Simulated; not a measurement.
# NaH3SO5 — ¹⁷O NMR of the central transition

Cell: a COD entry whose atoms were relaxed with PBE, the cell held.

Space group Cc (No. 9); a = 7.7990, b = 7.7900, c = 8.0292 Å, β = 117.36°.

| site | Wyckoff | site symmetry | x | y | z |
| --- | --- | --- | --- | --- | --- |
| Na | 4a | 1 | 0.5161 | 0.9725 | 0.9913 |
| H3 | 4a | 1 | 0.6779 | 0.1962 | 0.2795 |
| H5 | 4a | 1 | 0.4664 | 0.2601 | 0.1983 |
| H7 | 4a | 1 | 0.1344 | 0.9602 | 0.5002 |
| S | 4a | 1 | 0.4994 | 0.6153 | 0.2444 |
| O11 | 4a | 1 | 0.8593 | 0.9762 | 0.1558 |
| O13 | 4a | 1 | 0.5893 | 0.6764 | 0.1285 |
| O15 | 4a | 1 | 0.1785 | 0.0330 | 0.4218 |
| O17 | 4a | 1 | 0.4228 | 0.7560 | 0.3120 |
| O19 | 4a | 1 | 0.5456 | 0.1555 | 0.2412 |

One atom of each set is listed; the run and its k-mesh use a cell of 20 atoms with edges of 5.51, 5.51, 8.03 Å.

Level of theory: DFT, r2SCAN, plane waves and PAW, scalar-relativistic, 500 eV cutoff, Γ-centred 4×4×3 k-points, Fermi–Dirac smearing 0.02 eV.

¹⁷O has I = 5/2 and Q = -25.58 mb (Pyykkö 2018); at 18.8 T its Larmor frequency is ν₀ = 108.6 MHz. Only the quadrupole interaction is simulated: positions count from each site's isotropic chemical shift, and shift anisotropy, dipolar and J coupling are left out.

Q: What does the ¹⁷O spectrum (static powder) show for each site?

A: 

| site | first shell | C_Q (MHz) | η | P_Q (MHz) | δ_QIS (ppm) | breadth (kHz) |
| --- | --- | --- | --- | --- | --- | --- |
| O11 | 1 S at 1.47 Å; also 1 H at 1.84 Å, 1 Na at 2.38 Å | -8.35 | 0.14 | 8.38 | -35.8 | 22.6 |
| O13 | 1 S at 1.48 Å; also 1 H at 1.63 Å, 1 Na at 2.51 Å | -8.53 | 0.07 | 8.54 | -37.1 | 22.3 |
| O15 | 1 H at 1.02 Å, 1 S at 1.60 Å, angle 112°; also 1 Na at 2.43 Å | -9.23 | 0.94 | 10.5 | -56.1 | 45.6 |
| O17 | 1 S at 1.47 Å; also 1 H at 1.86 Å, 1 Na at 2.47 Å | -8.40 | 0.02 | 8.40 | -35.9 | 20.7 |
| O19 | 2 H at 0.98 Å, angle 104°; also 2 Na at 2.35–2.38 Å | 8.71 | 0.80 | 9.60 | -46.9 | 37.8 |

δ_QIS = −(ν_Q²/30ν₀²)[I(I+1) − 3/4](1 + η²/3) × 10⁶ ppm with ν_Q = 3|C_Q|/[2I(2I−1)]; it falls as 1/B₀² in ppm, and the breadth as 1/B₀ in kHz.

At O11, O13 and O17 V_zz points along its bond to S (within 3°) in each case.

The largest force is 0.8 eV/Å, so the atoms aren't at the calculated equilibrium and relaxing them would move these values.

The run behind this (20 atoms in its input) took 68 s on one thread of Intel Xeon Platinum 8375C (Ice Lake). The command was `dft run input.yaml --threads 1 --pin off --max-ram 2560MiB --backend cpu --events-out ev --progress --plain --runs-dir out`. The host was shared, and the program was a development build.
